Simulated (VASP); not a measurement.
Input of a VASP 6.6.1 run:

Contents of INCAR:

```
ALGO = Normal
EDIFF = 1E-6
ENCUT = 520
GGA = PE
ISIF = 2
ISMEAR = 0
ISPIN = 2
LASPH = T
LCHARG = T
LELF = T
LMAXMIX = 4
LORBIT = 11
LREAL = F
LVHAR = T
LWAVE = F
MAGMOM = 1 0 0
NBANDS = 24
NELM = 150
PREC = Accurate
SIGMA = 0.1
```

Contents of KPOINTS:

```
k-points
0
Gamma
  6 6 6
```

File POSCAR:

```
CuF2
1.0
    0.0000000000      2.5524979500      2.5524979500
    2.5524979500      0.0000000000      2.5524979500
    2.5524979500      2.5524979500      0.0000000000
Cu F
1 2
Direct
    0.0000000000      0.0000000000      0.0000000000
    0.2500000000      0.2500000000      0.2500000000
    0.5000000000      0.5000000000      0.5000000000
```

Potentials or basis: VASP PAW PBE potentials, release 64 (Cu, F).

Launch:

```sh
$ cat potpaw_PBE.64/Cu/POTCAR potpaw_PBE.64/F/POTCAR > POTCAR
$ mpirun -np 1 vasp_std > vasp.out
```

Task: What does it give for the site moments?

Result: Cu +0.55; F +0.20, +0.23 μB.

Task: What does it give for the pressure?

Result: 3.7 GPa.

Task: Predict the net moment.

Result: 1.00 μB per cell.

Caveat: a cell with one magnetic atom can't hold antiferromagnetic order, which such compounds often take.

Cost: the PBE single point behind this (3 atoms in its input) took 48 s of wall time on one MPI rank of AMD EPYC 7R13 (Zen 3). The host was shared with other jobs.
